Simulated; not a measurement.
**Sn started on a Na site next to a Na vacancy in rocksalt NaI, 63 atoms, charge 0**

All numbers come from an electronic-structure code (PAW, plane waves, no spin–orbit coupling) at the single k point (¼, ¼, ¼) without its symmetry partners. The atoms were relaxed with PBEsol in a fixed cell; other functionals are single points on those atoms unless said otherwise. The valence top and gap of the host come from its small cell on a dense mesh, with the band extrema sought between the mesh points, lined up by the mean potential, PBEsol gap 3.60 eV, HSE06 gap 4.77 eV.

Relaxed structure:

```
I Na Sn
1.0
    12.80000    0.00000    0.00000
     0.00000   12.80000    0.00000
     0.00000    0.00000   12.80000
I Na Sn
32 30 1
Cartesian
  3.2098 12.7709 0.0028
  3.2203 12.7474 6.4000
  3.2226 6.4312 0.0031
  3.2701 6.4648 6.4033
  9.5877 12.7888 0.0004
  9.5608 12.7894 6.4002
  9.5692 6.4113 12.7975
  9.5614 6.4241 6.3983
  12.7686 3.2092 12.7991
  12.7423 3.2222 6.3987
  12.7865 9.5863 12.7998
  12.7862 9.5641 6.3992
  6.4309 3.2207 12.7957
  6.4556 3.2753 6.3997
  6.4078 9.5695 12.7970
  6.4234 9.5674 6.3963
  12.7832 12.7881 3.1960
  12.7832 12.7858 9.6030
  12.7889 6.4150 3.2099
  12.7874 6.4147 9.5897
  6.4135 12.7952 3.2102
  6.4120 12.7890 9.5897
  6.4096 6.4137 3.2440
  6.4008 6.4057 9.5532
  3.2196 3.2215 3.1207
  3.2162 3.2181 9.6782
  3.2127 9.5788 3.1907
  3.2136 9.5791 9.6071
  9.5748 3.2185 3.1910
  9.5742 3.2167 9.6058
  9.5809 9.5856 3.2027
  9.5822 9.5841 9.5918
  0.0121 0.0039 12.7968
  0.0587 0.0595 6.3994
  0.0082 6.3845 0.0014
  0.0310 6.3393 6.3991
  6.3896 0.0029 12.7988
  6.3387 0.0285 6.4003
  6.3862 6.3829 0.0045
  3.1859 3.1874 12.7975
  3.1889 9.6092 12.7967
  3.1726 9.6599 6.3992
  9.6106 3.1892 0.0000
  9.6577 3.1716 6.3961
  9.6036 9.6097 12.7981
  9.6407 9.6418 6.3944
  3.1887 0.0566 3.2457
  3.1902 0.0537 9.5580
  3.1480 6.3499 3.1884
  3.1446 6.3480 9.6222
  9.6091 0.0125 3.2032
  9.6085 0.0115 9.5994
  9.6426 6.3913 3.1702
  9.6408 6.3911 9.6287
  0.0586 3.1905 3.2419
  0.0538 3.1913 9.5541
  0.0077 9.6120 3.2021
  0.0101 9.6099 9.5992
  6.3494 3.1542 3.1722
  6.3488 3.1492 9.6135
  6.3839 9.6488 3.1721
  6.3918 9.6419 9.6231
  6.3504 6.3491 6.4016
```

Chemical potentials μ are those of reference phases of the elements at zero temperature by the same functional (the usual solids, diamond for C, grey Sn, and the molecules H2, N2, O2, F2, Cl2, Br2 and S8).

| functional | E(defect) − E(host) − Σ nμ + q·E_VBM (eV) | monopole (eV) | alignment (eV) | formation energy at E_F = VBM (eV) | moment (μB) | wall time, shared host |
| --- | --- | --- | --- | --- | --- | --- |
| PBEsol | 3.89 | 0.00 | 0.00 | 3.89 | 0 (no spin) | 9.9 s on NVIDIA GB300 (relaxation) |
| HSE06 | 4.36 | 0.00 | 0.00 | 4.36 | 0 (no spin) | 71 s on NVIDIA GB300 |

HSE06 one-electron levels near the gap (the ten most localised at most), from the host's valence top:

```tsv
level (eV)	spin	filling	atoms sharing it	element of the atom with most weight
-0.21	both	2.00	19.5	spread
-0.17	both	2.00	15.2	I
-0.10	both	2.00	22.3	spread
-0.02	both	2.00	6.6	I
0.00	both	2.00	13.2	I
0.03	both	2.00	9.8	I
0.47	both	2.00	9.5	Sn
4.47	both	0.00	3.9	Sn
4.57	both	0.00	3.9	Sn
4.63	both	0.00	3.9	Sn
```

All elements are taken at their own reference at once; growth conditions shift these energies, within the limits that competing phases set.

One k point and a cell of this size can leave errors of several tenths of an eV in such numbers.
